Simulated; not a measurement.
All numbers below come from DFT PBE, scalar-relativistic, plane waves, PAW. All cells share a 420 eV cutoff and Γ-centred k meshes spaced at most about 0.3 Å⁻¹ (about 0.25 or finer for metals, 2π included). Collinear spin in cells that started with moments and kept them past the coarse steps, no spin elsewhere.

Each of these unrelaxed guesses is relaxed in cell and atoms within its symmetry. A guess keeps its type if space group and coordination stay and the shape of the cell changes little (axis ratios within about 15 %, angles within 6°); the volume may change.

1. CuNi3 (collinear spin from parallel moments)

Space group P-6m2 (No. 187). a = 2.479 Å, b = 2.479 Å, c = 8.065 Å, α = 90.00°, β = 90.00°, γ = 120.00°
```json
{"atom": "Cu", "site": "1a", "symmetry": "-6m2", "x": "0.0000", "y": "0.0000", "z": "0.0000"}
{"atom": "Ni", "site": "1b", "symmetry": "-6m2", "x": "0.0000", "y": "0.0000", "z": "0.5000"}
{"atom": "Ni", "site": "2h", "symmetry": "3m.", "x": "0.3333", "y": "0.6667", "z": "0.2500"}
```

2. B5W

Space group P-62m (No. 189). a = 4.152 Å, b = 4.152 Å, c = 3.808 Å, α = 90.00°, β = 90.00°, γ = 120.00°
| atom | site | symmetry | x | y | z |
| --- | --- | --- | --- | --- | --- |
| B | 2d | -6.. | 0.3333 | 0.6667 | 0.5000 |
| B | 3g | m2m | 0.3965 | 0.0000 | 0.5000 |
| W | 1b | -62m | 0.0000 | 0.0000 | 0.5000 |

3. Bi4Se3

Space group P6/mmm (No. 191). a = 5.998 Å, b = 5.998 Å, c = 8.023 Å, α = 90.00°, β = 90.00°, γ = 120.00°
```tsv
atom	site	symmetry	x	y	z
Bi	4h	3m.	0.3333	0.6667	0.8326
Se	3f	mmm	0.5000	0.0000	0.0000
```

4. TiRu2O6 (collinear spin from parallel moments)

Space group C2/m (No. 12). a = 14.001 Å, b = 2.932 Å, c = 4.650 Å, α = 90.00°, β = 91.96°, γ = 90.00°
```csv
atom,site,symmetry,x,y,z
Ti,2c,2/m,0.0000,0.0000,0.5000
Ru,4i,m,0.3423,0.0000,0.9799
O,4i,m,0.4365,0.0000,0.6851
O,4i,m,0.2748,0.5000,0.7974
O,4i,m,0.0976,0.0000,0.8085
```

Question: Which keep their type?

Answer: Guesses 1 and 4 keep their type.

```csv
guess,kept,start group,end group,V start (Å³/atom),V end,"b/a and c/a, end over start",nearest neighbours start,nearest neighbours end
1,yes,P-6m2,P-6m2,10.7,11.1,"1.00, 1.02","Cu 12, Ni 12","Cu 12, Ni 12"
2,no,P-62m,P-62m,9.5,10.6,"1.00, 0.46","B 2/3, W 3","B 2/3, W 5"
3,no,P6/mmm,P6/mmm,35.7,35.9,"1.00, 1.32","Bi 3, Se 4","Bi 7, Se 4"
4,yes,C2/m,C2/m,10.6,11.5,"1.02, 1.00","O 3, Ru 6, Ti 6","O 3, Ru 6, Ti 6"
```

Neighbours count within 15 % of an atom's shortest distance; end groups are read at 0.02 Å (0.05 Å in metals).

These runs have no spin–orbit coupling, which can matter for Bi and W. A magnetic state wasn't ruled out in cells without spin, among them B5W P-62m. Another magnetic order may lie lower. Cells relaxed within their symmetry can be saddle points.

In counts of neighbours, a slash parts the counts of unlike sites.

Time and hardware: 4 of the runs behind this (PBE cell relaxation; inputs of 4 to 9 atoms) took 81 s to 12 min of wall time each, on 1 to 4 threads of Arm Neoverse V1 or Arm Neoverse V2. Launch command of the longest: `dft run input.yaml --threads 1 --pin off --max-ram 2560MiB --backend cpu --events-out ev --progress --plain --runs-dir out`. The hosts were shared, so the times are rough. The program was a development build.
